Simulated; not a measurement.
Relaxing BeCl₂

Theory: DFT PBE, scalar-relativistic, plane waves, PAW. Cutoff 420 eV, Γ-centred k mesh, Gaussian smearing, no spin polarisation in the final step.

The start puts BeCl₂ on the 2H molybdenite structure type (P6_3/mmc, No. 194), with Be in place of Mo, Cl in place of S, at a guessed volume.

```
Be Cl
1.0
     3.55990    0.00000    0.00000
    -1.77995    3.08296    0.00000
     0.00000    0.00000   13.84655
Be Cl
2 4
Direct
  0.33333 0.66667 0.25000
  0.66667 0.33333 0.75000
  0.33333 0.66667 0.62750
  0.66667 0.33333 0.12750
  0.33333 0.66667 0.87250
  0.66667 0.33333 0.37250
```

Cell and atoms relax at zero pressure; the relaxation can't lower the symmetry of the start. After a coarse first stage the cell is made exact in the group found at 0.06 Å.

The zero of energy is the elements' standard structures at the same level (Cl₂ as a molecule); no fitted shifts are applied.

**Question.** Which crystal results?

**Answer.** It keeps P6_3/mmc (No. 194). The result has the 2H molybdenite structure. Conventional cell: a = 3.209 Å, c = 14.035 Å. Be is coordinated by 6 Cl at 2.33 Å; around Cl lie 3 Be at 2.33 Å.

```cif
data_structure
_symmetry_space_group_name_H-M 'P6_3/mmc'
_symmetry_Int_Tables_number 194
_cell_length_a 3.2091
_cell_length_b 3.2091
_cell_length_c 14.0348
_cell_angle_alpha 90.000
_cell_angle_beta 90.000
_cell_angle_gamma 120.000
_cell_volume 125.17
loop_
_atom_site_label
_atom_site_type_symbol
_atom_site_symmetry_multiplicity
_atom_site_Wyckoff_symbol
_atom_site_fract_x
_atom_site_fract_y
_atom_site_fract_z
_atom_site_occupancy
Be1 Be 2 c 0.33333 0.66667 0.25000 1
Cl1 Cl 4 f 0.33333 0.66667 0.64937 1
```

**Question.** What are its volume, energy, density and gap?

**Answer.** The volume per atom is 20.9 Å³ and the density is 2.1 g/cm³. The energy over the elements is -0.901 eV/atom and the gap on the 12×12×2 mesh is 4.49 eV.

The final run used a 12×12×2 mesh on its 6-atom cell and 0.02 eV smearing. Weakly bound directions are ill-defined at this level, which has no dispersion term. Symmetry constrained the relaxation, so the result can be a saddle point.

Cost: 3 runs of about 0.88 core-minutes in all, on Intel Xeon Platinum 8488C (Sapphire Rapids) (shared hosts).